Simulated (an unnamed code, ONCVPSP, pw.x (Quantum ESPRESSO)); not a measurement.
From atom to crystal: ONCV potential for W (Z = 74)

- Element: tungsten (W)
- Generator: ONCVPSP 4.0.1.1 (patched build)
- Type: optimised norm-conserving Vanderbilt (ONCV)
- Functional: LDA (Perdew-Wang 92)
- Relativity: scalar-relativistic
- Frozen core: [Kr] 4d10 4f14
- Valence charge: 14
- Reference configuration: 5s2 5p6 5d4 6s1.75 (charge +0.25)
- Partial waves: 5s+6s: rc 1.75 bohr, ncon 4, nbas 8, qcut 6.2 1/bohr, 3 projectors, debl 3 Ha; 5p: rc 1.15 bohr, ncon 4, nbas 8, qcut 8.3 1/bohr, 1 projector; 5d: rc 2.45 bohr, ncon 3, nbas 8, qcut 6 1/bohr, 3 projectors, debl 1 Ha
- Local potential: polynomial inside 1.00 bohr (lpopt 5, dvloc0 0 Ha)
- Core correction: Teter function fitted to the true core (icmod 2), fcfact 0.5

Crystal test: bcc W in pw.x 7.5, no spin, 15³ k-points, Fermi–Dirac smearing 0.01 Ry, cutoffs 140/560 Ry. The reference is all-electron LAPW (unnamed code) with the same functional, mesh and smearing; V0 and B0 come from Birch–Murnaghan fits to the pressures at five volumes. Errors are pseudo minus all-electron; Δ is the rms difference of the E(V) curves that follow from these fits, minima aligned, over ±6 % about the mean V0. Mesh and smearing are coarse, so the numbers serve the comparison and aren't converged zero-temperature values; the lattice is a test structure that the element need not adopt.

All-electron: a0 = 3.136 Å (V0 = 15.41 Å³/atom), B0 = 332.7 GPa.

Question: How far does the potential miss the all-electron equation of state?

Answer: mean pressure error (GPa): -7.93; a0 (Å): 3.110; a0 error (%): -0.81; B0 error (%): +1.5; Δ (meV/atom): 27.4. This is a poor potential for the solid.

```tsv
V (Å³/atom)	P all-electron (GPa)	P pseudo (GPa)
14.659	18.54	9.17
15.044	8.50	-0.06
15.430	-0.34	-8.19
15.816	-8.12	-15.34
16.201	-14.96	-21.63
```

Question: At the middle volume, how do free energy and pressure move when the wave cutoff is lowered (ecutrho kept at four times it)?

Answer:

| cutoff (Ry) | shift of F (meV/atom) | shift of P (GPa) |
| --- | --- | --- |
| 63 | +182.4 | -12.33 |
| 84 | +31.4 | -0.07 |
| 112 | +4.7 | -0.40 |

The run at the middle volume (120 k-points, 7 iterations) took about 1.7 min on one core of a shared host (Neoverse-N1, 64 threads, 124 GiB, load 55).
